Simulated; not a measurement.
# Trial structures of Na₄ICl₃: starts and ends

All numbers below come from DFT PBE, scalar-relativistic, plane waves, PAW. All cells share a 420 eV cutoff and Γ-centred k meshes spaced about 0.3 Å⁻¹ or finer (0.25 for metals, 2π included). No spin polarisation in the final relaxations.

Each guess was relaxed in cell and atoms at zero pressure, within the symmetry of its start. Temperature and zero-point effects are left out. Coordination counts Cl or I atoms around Na (for each partner element, those within 1.25 times its shortest distance or 1.15 times the sum of covalent radii, where it is the nearest in units of that sum or under 1.3; a plus sign parts groups by distance over the sum of covalent radii; a slash parts the counts of unlike sites).

```
guess      made from  start group  V start (Å³/atom)  end group  V end (Å³/atom)  coordination at the end  gap on mesh (eV)  E over the lowest end (meV/atom)
    1    Mn3B4W type           Pm               22.3          ?                ?                        ?                 ?                                 ?
    2  Mg4Te3Se type        P-4m2               34.0      P-4m2             33.7                     Na 4              3.48                                37
    3   Ce4GeS3 type       I4/mmm               25.9     I4/mmm             26.4                     Na 6              4.36                                 7
    4  CaPb3Se4 type         Cmmm               26.7       Cmmm             26.1                     Na 6              3.50                                 0
    5   Pb4Se3S type       P4/mmm               26.5     P4/mmm             26.5                 Na 4+2/6              3.97                                 7
    6    VAg3O4 type        I-42m               28.9      I-42m             33.8                     Na 4              3.96                                37
```

Guess 1 as it starts:

```cif
data_structure
_symmetry_space_group_name_H-M 'Pm'
_symmetry_Int_Tables_number 6
_cell_length_a 5.7825
_cell_length_b 4.0446
_cell_length_c 7.6250
_cell_angle_alpha 90.000
_cell_angle_beta 90.336
_cell_angle_gamma 90.000
_cell_volume 178.33
loop_
_atom_site_label
_atom_site_type_symbol
_atom_site_symmetry_multiplicity
_atom_site_Wyckoff_symbol
_atom_site_fract_x
_atom_site_fract_y
_atom_site_fract_z
_atom_site_occupancy
Na1 Na 1 a 0.11844 0.00000 0.52682 1
Na2 Na 1 a 0.38150 0.00000 0.04040 1
Na3 Na 1 b 0.90301 0.50000 0.45764 1
Na4 Na 1 b 0.60258 0.50000 0.97742 1
I1 I 1 a 0.62408 0.00000 0.67524 1
Cl1 Cl 1 a 0.87657 0.00000 0.17347 1
Cl2 Cl 1 b 0.37524 0.50000 0.32211 1
Cl3 Cl 1 b 0.11858 0.50000 0.82689 1
```

Task: Predict the end of this guess and its energy over the lowest end.

Result: It ends in I and Cl ordered on rock salt sites, space group Pmmm (No. 47), with a = 4.172 Å, b = 5.983 Å, c = 8.414 Å, 26.3 Å³/atom and a gap of 3.64 eV. It lies 0 meV/atom over the lowest end, within the noise of guess 4 and below guess 3. Counting Cl or I atoms around Na, this end has Na 2+4/6 and the lowest (guess 4) has Na 6.

```cif
data_structure
_symmetry_space_group_name_H-M 'P 1'
_symmetry_Int_Tables_number 1
_cell_length_a 4.1722
_cell_length_b 5.9828
_cell_length_c 8.4135
_cell_angle_alpha 90.000
_cell_angle_beta 90.000
_cell_angle_gamma 90.000
_cell_volume 210.02
loop_
_atom_site_label
_atom_site_type_symbol
_atom_site_fract_x
_atom_site_fract_y
_atom_site_fract_z
_atom_site_occupancy
Na1 Na 0.00000 0.50000 0.50000 1
Na2 Na 0.00000 0.50000 0.00000 1
Na3 Na 0.50000 0.00000 0.77839 1
Na4 Na 0.50000 0.00000 0.22161 1
I1 I 0.00000 0.00000 0.50000 1
Cl1 Cl 0.00000 0.00000 0.00000 1
Cl2 Cl 0.50000 0.50000 0.76164 1
Cl3 Cl 0.50000 0.50000 0.23836 1
```

Energies over the elements count from the elements' standard structures at the same level (Cl₂ as a molecule), with no fitted energy shifts.

Task: Is the lowest end bound against the elements?

Result: Yes: its formation energy is −1.672 eV/atom. It lies below the elements, which doesn't yet make it stable against other compounds or structures.

Spin–orbit coupling, which can matter for I, is left out. Kohn–Sham gaps at this level usually fall short of measured ones. The missing spin–orbit coupling can work the other way here. The reference form of I is held partly by dispersion forces, which this level lacks. With atoms moved at random, Cmmm, Pmmm and I4/mmm came back. Without a clear test, and held by symmetry: P4/mmm, I-42m and P-4m2. A lower structure may well exist outside this small set. Some types were kept out of the candidates beforehand, so the set may lack a known form.

Run times: 12 of the runs behind this (PBE cell relaxation; inputs of 8 atoms) took 33 s to 7 min of wall time each (median 2.2 min), on one thread of AMD EPYC (Zen 3). Launch command: `dft run input.yaml --threads 1 --pin off --max-ram 2560MiB --backend cpu --events-out ev --progress --plain --runs-dir out`. The hosts were shared, so the times are rough. The program was a development build.
